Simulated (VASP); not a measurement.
## VASP 6.6.1, r²SCAN single-point calculation, MgSe (strained zincblende)

INCAR

```
NSW = 0
NELM = 120
IBRION = -1
ISIF = 2
METAGGA = R2SCAN
LASPH = .TRUE.
ENCUT = 520
LREAL = .FALSE.
EDIFF = 1E-7
PREC = Accurate
ISMEAR = 0
SIGMA = 0.01
LCHARG = .TRUE.
ALGO = Normal
LWAVE = .FALSE.
NBANDS = 11
LELF = .TRUE.
```

KPOINTS

```
KPOINTS created by Atomic Simulation Environment
0
Gamma
8 8 8
0 0 0
```

KPOINTS_OPT

```
special points
6
Reciprocal
0.0000000000 0.0000000000 0.0000000000 1
-0.5000000000 -0.5000000000 0.0000000000 1
-0.3750000000 -0.3750000000 0.2500000000 1
-0.3750000000 0.0000000000 0.3750000000 1
0.0000000000 0.0000000000 0.5000000000 1
-0.5000000000 -0.2500000000 0.2500000000 1
```

POSCAR

```
Mg Se
 1.0000000000000000
     0.0000000000000000    2.9140706564999999    2.9140706564999999
     2.9140706564999999    0.0000000000000000    2.9140706564999999
     2.9140706564999999    2.9140706564999999    0.0000000000000000
 Mg  Se
   1   1
Cartesian
  0.0000000000000000  0.0000000000000000  0.0000000000000000
  1.4570353282499999  1.4570353282499999  1.4570353282499999
```

VASP ran with the recommended PBE PAW datasets (8 valence electrons in the cell).

Command

```
mpirun -np 1 vasp_std
```

OSZICAR

```
N       E                     dE             d eps       ncg     rms          rms(c)
DAV:   1     0.118556427826E+02    0.11856E+02   -0.34335E+03   654   0.585E+02
DAV:   2    -0.208574823317E+02   -0.32713E+02   -0.30909E+02   746   0.987E+01
DAV:   3    -0.227986870843E+02   -0.19412E+01   -0.19384E+01   809   0.269E+01
DAV:   4    -0.228104868507E+02   -0.11800E-01   -0.11799E-01   736   0.245E+00
DAV:   5    -0.228105880744E+02   -0.10122E-03   -0.10122E-03   780   0.225E-01    0.344E+00
DAV:   6    -0.213632878755E+02    0.14473E+01   -0.95828E-01   662   0.469E+00    0.241E+00
DAV:   7    -0.213619638817E+02    0.13240E-02   -0.26677E-01   701   0.233E+00    0.112E+00
DAV:   8    -0.213705953571E+02   -0.86315E-02   -0.88332E-03   748   0.666E-01    0.134E-01
DAV:   9    -0.213708228886E+02   -0.22753E-03   -0.11098E-03   768   0.156E-01    0.813E-02
DAV:  10    -0.213708856066E+02   -0.62718E-04   -0.10107E-04   725   0.825E-02    0.113E-02
DAV:  11    -0.213708866462E+02   -0.10397E-05   -0.27895E-06   750   0.108E-02    0.281E-03
DAV:  12    -0.213708869265E+02   -0.28024E-06   -0.42871E-07   765   0.353E-03    0.139E-03
DAV:  13    -0.213708869190E+02    0.75165E-08   -0.12597E-08   427   0.777E-04
   1 F= -.21370887E+02 E0= -.21370887E+02  d E =-.501491E-40
       N       E                     dE             ncg
DAV:   1     0.262610692329E+03   -0.14347E+04      132
DAV:   2     0.780318878616E+02   -0.18458E+03      150
DAV:   3     0.676609385170E+02   -0.10371E+02      175
DAV:   4     0.676048022143E+02   -0.56136E-01      170
DAV:   5     0.676043324807E+02   -0.46973E-03      161
DAV:   6     0.676043246911E+02   -0.77896E-05      167
DAV:   7     0.676043245445E+02   -0.14660E-06      161
DAV:   8     0.676043245421E+02   -0.23557E-08      151
```

From OUTCAR

```
k-points           NKPTS =     29   k-points in BZ     NKDIM =     29   number of bands    NBANDS=     11

   NELECT =       8.0000    total number of electrons

   dimension x,y,z NGX =    32 NGY =   32 NGZ =   32
   dimension x,y,z NGXF=    64 NGYF=   64 NGZF=   64

  energy-cutoff  :      520.00
  volume of cell :       49.49
      direct lattice vectors                 reciprocal lattice vectors
     0.000000000  2.914070656  2.914070656    -0.171581289  0.171581289  0.171581289
     2.914070656  0.000000000  2.914070656     0.171581289 -0.171581289  0.171581289
     2.914070656  2.914070656  0.000000000     0.171581289  0.171581289 -0.171581289

 k-points in reciprocal lattice and weights: KPOINTS created by Atomic Simulation Env
   0.00000000  0.00000000  0.00000000       0.002
   0.12500000  0.00000000  0.00000000       0.016
   0.25000000  0.00000000  0.00000000       0.016
   0.37500000  0.00000000  0.00000000       0.016
   0.50000000  0.00000000  0.00000000       0.008
   0.12500000  0.12500000  0.00000000       0.012
   0.25000000  0.12500000  0.00000000       0.047
   0.37500000  0.12500000  0.00000000       0.047
   ...

 E-fermi :   0.8125

 k-point     1 :       0.0000    0.0000    0.0000
  band No.  band energies     occupation
      1     -11.4878      2.00000
      2       0.7217      2.00000
      3       0.7217      2.00000
      4       0.7217      2.00000
      5       4.3321      0.00000
      6       8.6474      0.00000
      7       8.6474      0.00000
      8       8.6474      0.00000
      9      11.8089      0.00000
     10      11.8089      0.00000
     11      13.7890      0.00000

 k-point     2 :       0.1250    0.0000    0.0000
  band No.  band energies     occupation
      1     -11.4020      2.00000
      2      -0.0460      2.00000
      3       0.6574      2.00000
      4       0.6574      2.00000
      5       5.0522      0.00000
      6       8.5094      0.00000
      7       8.8395      0.00000
      8       8.8395      0.00000
      9      11.2438      0.00000
     10      11.2438      0.00000
     11      13.4760      0.00000

 k-point     3 :       0.2500    0.0000    0.0000
  band No.  band energies     occupation
      1     -11.1807      2.00000
      2      -1.3343      2.00000
      3       0.5129      2.00000
      4       0.5129      2.00000
      5       5.8397      0.00000
      6       8.8163      0.00000
      7       8.8813      0.00000
      8       8.8813      0.00000
      9      11.2821      0.00000
     10      11.2821      0.00000
     11      12.6231      0.00000

 k-point     4 :       0.3750    0.0000    0.0000
  band No.  band energies     occupation
      1     -10.9344      2.00000
      2      -2.3337      2.00000
      3       0.3814      2.00000
      4       0.3814      2.00000
      5       5.8951      0.00000
      6       8.5086      0.00000
      7       8.5086      0.00000
      8       9.5815      0.00000
      9      12.6887      0.00000
     10      12.6887      0.00000
     11      12.7922      0.00000

 k-point     5 :       0.5000    0.0000    0.0000
  band No.  band energies     occupation
      1     -10.8233      2.00000
      2      -2.7088      2.00000
      3       0.3302      2.00000
      4       0.3302      2.00000
      5       5.8371      0.00000
      6       8.3314      0.00000
      7       8.3314      0.00000
      8       9.7784      0.00000
      9      13.6957      0.00000
     10      14.5028      0.00000
     11      14.5028      0.00000

 k-point     6 :       0.1250    0.1250    0.0000
  band No.  band energies     occupation
      1     -11.3735      2.00000
      2      -0.0371      2.00000
      3       0.5056      2.00000
      4       0.5056      2.00000
      5       5.3129      0.00000
      6       8.0614      0.00000
      7       9.1434      0.00000
      8       9.1434      0.00000
      9      10.1771      0.00000
     10      12.0822      0.00000
     11      14.7000      0.00000

 k-point     7 :       0.2500    0.1250    0.0000
  band No.  band energies     occupation
      1     -11.1970      2.00000
      2      -1.0028      2.00000
      3       0.3099      2.00000
      4       0.3553      2.00000
      5       6.1120      0.00000
      6       7.8699      0.00000
      7       8.8686      0.00000
      8       9.4877      0.00000
      9      10.3905      0.00000
     10      12.2145      0.00000
     11      13.9157      0.00000

 k-point     8 :       0.3750    0.1250    0.0000
  band No.  band energies     occupation
      1     -10.9558      2.00000
      2      -2.0030      2.00000
      3       0.1187      2.00000
      4       0.1850      2.00000
      5       6.3526      0.00000
      6       7.9418      0.00000
      7       8.9905      0.00000
      8       9.2104      0.00000
      9      11.7323      0.00000
     10      13.3430      0.00000
     11      13.5847      0.00000

 k-point     9 :       0.5000    0.1250    0.0000
  band No.  band energies     occupation
      1     -10.7941      2.00000
      2      -2.5454      2.00000
      3      -0.1057      2.00000
      4       0.1893      2.00000
      5       6.3687      0.00000
      6       7.6456      0.00000
      7       8.8280      0.00000
      8      10.1259      0.00000
      9      12.6075      0.00000
     10      14.4697      0.00000
     11      14.5535      0.00000

 k-point    10 :      -0.3750    0.1250    0.0000
  band No.  band energies     occupation
      1     -10.8312      2.00000
      2      -2.4246      2.00000
      3      -0.1945      2.00000
      4       0.3185      2.00000
      5       6.4839      0.00000
      6       7.7474      0.00000
      7       8.7342      0.00000
      8       9.9973      0.00000
      9      12.3011      0.00000
     10      13.3601      0.00000
     11      14.6740      0.00000

 k-point    11 :      -0.2500    0.1250    0.0000
  band No.  band energies     occupation
      1     -11.0379      2.00000
      2      -1.7025      2.00000
      3      -0.0836      2.00000
      4       0.5110      2.00000
      5       6.5216      0.00000
      6       8.2183      0.00000
      7       8.9115      0.00000
      8       8.9746      0.00000
      9      10.6529      0.00000
     10      13.0075      0.00000
     11      13.8036      0.00000

 k-point    12 :      -0.1250    0.1250    0.0000
  band No.  band energies     occupation
      1     -11.2707      2.00000
      2      -0.7248      2.00000
      3       0.2553      2.00000
      4       0.6584      2.00000
      5       5.8594      0.00000
      6       8.2519      0.00000
      7       9.0242      0.00000
      8       9.0314      0.00000
      9      10.2888      0.00000
     10      11.7047      0.00000
     11      14.2283      0.00000

 k-point    13 :       0.2500    0.2500    0.0000
  band No.  band energies     occupation
      1     -11.0789      2.00000
      2      -1.2111      2.00000
      3       0.0514      2.00000
      4       0.0514      2.00000
      5       6.0190      0.00000
      6       7.1950      0.00000
      7       9.3787      0.00000
      8      10.4106      0.00000
      9      10.4106      0.00000
     10      12.8964      0.00000
     11      16.1853      0.00000

 k-point    14 :       0.3750    0.2500    0.0000
  band No.  band energies     occupation
      1     -10.8827      2.00000
      2      -1.8112      2.00000
      3      -0.2819      2.00000
      4      -0.1145      2.00000
      5       5.8306      0.00000
      6       7.2382      0.00000
      7       9.4068      0.00000
      8      10.6225      0.00000
      9      11.9317      0.00000
     10      13.9106      0.00000
     11      15.4984      0.00000

 k-point    15 :       0.5000    0.2500    0.0000
  band No.  band energies     occupation
      1     -10.7197      2.00000
      2      -2.2046      2.00000
      3      -0.7819      2.00000
      4      -0.1147      2.00000
      5       5.9150      0.00000
      6       7.9417      0.00000
      7       9.5062      0.00000
      8      10.1748      0.00000
      9      12.7502      0.00000
     10      14.5856      0.00000
     11      15.8754      0.00000

 k-point    16 :      -0.3750    0.2500    0.0000
  band No.  band energies     occupation
      1     -10.7007      2.00000
      2      -2.1902      2.00000
      3      -1.1060      2.00000
      4       0.0501      2.00000
      5       6.3261      0.00000
      6       8.2146      0.00000
      7       9.7796      0.00000
      8      10.0168      0.00000
      9      12.2197      0.00000
     10      12.3417      0.00000
     11      15.6241      0.00000

 ...

  Total        0.9873785      0.9873785      0.9873785      0.0000000      0.0000000     -0.0000000
  in kB       31.9642140     31.9642140     31.9642140      0.0000000      0.0000000     -0.0000000
  external PRESSURE =      31.9642140 kB  Pullay stress =       0.0000000 kB

 POSITION                                       TOTAL-FORCE (eV/Angst)
 -----------------------------------------------------------------------------------
      0.00000      0.00000      0.00000        -0.000000     -0.000000     -0.000000
      1.45704      1.45704      1.45704         0.000000      0.000000      0.000000
 -----------------------------------------------------------------------------------
    total drift:                                0.000004      0.000004      0.000004

  FREE ENERGIE OF THE ION-ELECTRON SYSTEM (eV)
  ---------------------------------------------------
  free  energy   TOTEN  =       -21.3708869190 eV

  energy  without entropy=      -21.3708869190  energy(sigma->0) =      -21.37088692
```

```
gap between bands v and c : 3.61 eV
least direct gap          : 3.61 eV
pressure                  : 3.2 GPa
```

Band v is the last that the valence electrons fill when counted band by band, and c is the next.

The run took about 35 s on one core of a shared host (Intel Xeon Platinum 8488C) and held 0.18 GiB at most.
